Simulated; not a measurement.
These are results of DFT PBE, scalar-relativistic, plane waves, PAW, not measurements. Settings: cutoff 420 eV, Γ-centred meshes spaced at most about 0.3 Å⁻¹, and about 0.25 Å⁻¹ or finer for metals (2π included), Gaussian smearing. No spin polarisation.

Each guess is relaxed in cell and atoms at zero pressure, on a coarse mesh first where it starts far from rest and then on a converged one. The steps can't lower the symmetry of the start, but it can rise. Energies are static (0 K, no zero-point motion).

Two unrelaxed guesses for BiSbTe2S:

A.

```
Sb Bi Te S
1.0
     4.41106    0.00000    0.00000
     0.00000    4.41106    0.00000
     0.00000    0.00000    9.64961
Sb Bi Te S
1 1 2 1
Direct
  0.00000 0.00000 0.50000
  0.50000 0.50000 0.50000
  0.50000 0.50000 0.27008
  0.50000 0.50000 0.72992
  0.50000 0.50000 0.00000
```

B.

```
Sb Bi Te S
1.0
     4.72589    0.00000    0.00000
    -2.36294    4.09274    0.00000
     0.00000    0.00000    7.63920
Sb Bi Te S
1 1 2 1
Direct
  0.00000 0.00000 0.36409
  0.66667 0.33333 0.63044
  0.00000 0.00000 0.75226
  0.66667 0.33333 0.24626
  0.33333 0.66667 0.00697
```

**Question.** Do they relax into the same structure? If not, which is lower?

**Answer.** No. B ends lower, by 0.46 eV/atom. A: P4/mmm at 37.6 Å³/atom → P4/mmm at 41.8 Å³/atom; B: P3m1 at 29.6 Å³/atom → P3m1 at 30.6 Å³/atom. The shortest distance is 2.40 Å (Te–S) in the end of A and 2.95 Å (Te–S) in the end of B. End of A. Conventional cell: a = 4.371 Å, c = 10.944 Å. Around Sb lie 4 Bi at 3.09 Å; Bi has 2 Te at 3.07 Å and 4 Sb at 3.09 Å; Te has 1 S at 2.40 Å and 1 Bi at 3.07 Å; around S lie 2 Te at 2.40 Å. End of B. Conventional cell: a = 4.199 Å, c = 10.010 Å. Sb has 3 Te at 2.99 Å; Bi is surrounded by 3 Te at 3.04 Å; Te on its first site is surrounded by 3 Bi at 3.04 Å and 3 S at 3.05 Å; around S lie 6 Te at 2.95–3.05 Å; 1 more site not described.

Ends held by symmetry can be saddle points. Even the lowest of the cells shown lies +0.07 eV/atom against the elements. Weakly bound directions are ill-defined at this level, which has no dispersion term (P3m1), and this can change margins and order among such cells. Spin–orbit coupling, which can matter for Bi, Sb and Te, is left out. Some types were kept out of the candidates beforehand, so the set may lack a known form.
